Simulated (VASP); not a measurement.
**InGaN$_{2}$ (ordered alloy on wurtzite lattice): gaps by functional in VASP**

```
Ga In N
1.0
     3.35939    0.00000    0.00000
    -1.67969    2.90931    0.00000
     0.00000    0.00000    5.50480
Ga In N
1 1 2
Direct
  0.33333 0.66667 0.00242
  0.66667 0.33333 0.50027
  0.33333 0.66667 0.35170
  0.66667 0.33333 0.89561
```

All runs share this cell. Band v is the last that the valence electrons fill when counted band by band, and c is the next. A negative gap between them is a band overlap, as in a metal.

```csv
level,gap (eV),least direct gap (eV),pressure (GPa)
PBE,0.34,0.34,5.0
LDA,0.35,0.35,-4.5
PBEsol,0.30,0.30,-0.6
```

Cost: 3 timed runs behind this (inputs of 4 atoms) needed 63 to 68 s of wall time each, on one MPI rank of Intel Xeon 6975P-C. The hosts were shared with other jobs, which can slow a run.
